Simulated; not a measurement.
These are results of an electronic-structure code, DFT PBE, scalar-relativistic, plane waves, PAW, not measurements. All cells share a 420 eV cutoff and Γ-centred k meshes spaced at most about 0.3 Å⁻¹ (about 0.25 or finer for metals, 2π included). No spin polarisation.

All energies are static (0 K, no zero-point motion).

Two relaxed structures of TiGeRu4:

A.

```
CELL_PARAMETERS angstrom
2.83632 0.00000 0.00000
0.00000 3.86780 0.00000
0.00000 0.00000 7.86753
ATOMIC_POSITIONS crystal
Ti 0.00000 0.00000 0.00000
Ge 0.50000 0.50000 0.50000
Ru 0.00000 0.00000 0.33019
Ru 0.00000 0.00000 0.66981
Ru 0.50000 0.50000 0.17671
Ru 0.50000 0.50000 0.82329
```

B.

```
CELL_PARAMETERS angstrom
6.12096 0.00000 0.00000
0.00000 2.95375 0.00000
0.00000 0.00000 9.46739
ATOMIC_POSITIONS crystal
Ti 0.25000 0.50000 0.46851
Ti 0.75000 0.50000 0.53149
Ge 0.50000 0.00000 0.00000
Ge 0.00000 0.00000 0.00000
Ru 0.46404 0.00000 0.65838
Ru 0.03596 0.00000 0.65838
Ru 0.75000 0.50000 0.83584
Ru 0.25000 0.50000 0.85471
Ru 0.53596 0.00000 0.34162
Ru 0.96404 0.00000 0.34162
Ru 0.75000 0.50000 0.14529
Ru 0.25000 0.50000 0.16416
```

Question: Which would you expect to be lower, and how large is the difference?

Answer: B is lower, by 39 meV/atom. A has space group Pmmm (No. 47), 14.4 Å³/atom and no gap on its mesh; B has space group Pmma (No. 51), 14.3 Å³/atom and no gap. Counting Ru or Ti atoms around Ge (for each partner element, those within 1.25 times its shortest distance or 1.15 times the sum of covalent radii, where it is the nearest in units of that sum or under 1.3), A has Ge 10 and B has Ge 8. In A, Ti is surrounded by 2 Ru at 2.60 Å, 8 Ru at 2.77 Å and 2 Ti at 2.84 Å; Ge has 2 Ru at 2.54 Å, 8 Ru at 2.75 Å and 2 Ge at 2.84 Å; around Ru on its first site lie 1 Ti at 2.60 Å, 7 Ru at 2.67–2.84 Å and 4 Ge at 2.75 Å; 1 more site not described. In B, around Ti lie 8 Ru at 2.59–2.67 Å, 1 Ru at 2.88 Å and 4 Ti at 2.95–3.12 Å; around Ge lie 8 Ru at 2.53–2.63 Å, 4 Ge at 2.95–3.06 Å and 2 Ru at 3.24 Å; around Ru on a site of symmetry m lie 4 Ti at 2.59–2.67 Å, 8 Ru at 2.62–3.03 Å and 1 Ge at 3.24 Å; 2 more sites not described. Origin: A, invented; B, invented, then shaken at random and relaxed again.

Cells relaxed within their symmetry can be saddle points.
